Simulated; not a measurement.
**Notes on OsBr₄**

```yaml
crystal:
  lattice:
    - [4.19914, 4.40939, 0.00000]
    - [4.19914, -4.40939, 0.00000]
    - [0.00000, 0.00000, -3.77070]
  atoms:
    - { symbol: Br, position: [0.18940, 0.81060, 0.50000] }
    - { symbol: Br, position: [0.81060, 0.18940, 0.50000] }
    - { symbol: Os, position: [0.00000, 0.00000, 0.00000] }
    - { symbol: Br, position: [0.28520, 0.28520, 0.00000] }
    - { symbol: Br, position: [0.71480, 0.71480, 0.00000] }
```

Level: PBE, no spin polarisation; 420 eV; 6×6×9 Γ-centred mesh; cold occupations (width 0.0371 eV); the program, fixed geometry.

**Question.** Metal or insulator?

**Answer.** It is a metal, with about 7.2 states/eV a cell as the mean within 0.25 eV of the Fermi level, mostly Os d (55 %) and Br p (44 %).

**Question.** Is it stable against the elements?

**Answer.** -0.07 eV an atom against the elements' usual phases (free molecules for gases, crystals otherwise, with no correction for O₂ or N₂), so it is bound against them; other compounds may still compete. Relaxing would lower it.

**Question.** Is the cell too large or too small?

**Answer.** The pressure is 1.8 GPa (compression positive), so with the atoms held at these fractions the cell would first expand. The principal stresses 0.4, 1.3, 3.6 GPa differ, so its shape would change too.

**Question.** How is the charge shared?

**Answer.** Bader charges in e: Os +0.92, Br -0.26 to -0.20. In the mean Os gives up most and Br takes most.

**Question.** Where is the largest force?

**Answer.** The largest is on Br5 (and as large on other atoms): 0.50 eV/Å, components (-0.50, 0.00, 0.00). It makes 180° with the line to a nearest neighbour, Os3 at 2.40 Å, pointing away from it.

Origin: a known structure type with other elements, at an estimated volume, so it need not be a known compound. Caveats: many states at the Fermi level without spin polarisation, so a magnetic state may lie lower.

Cost: the run behind this (5 atoms in its input) took 64 s of wall time on one thread (processor not recorded). The command was `dft run input.yaml --threads 1 --pin off --max-ram 2560MiB --backend cpu --events-out ev --progress --plain --runs-dir out`. The program was a development build.
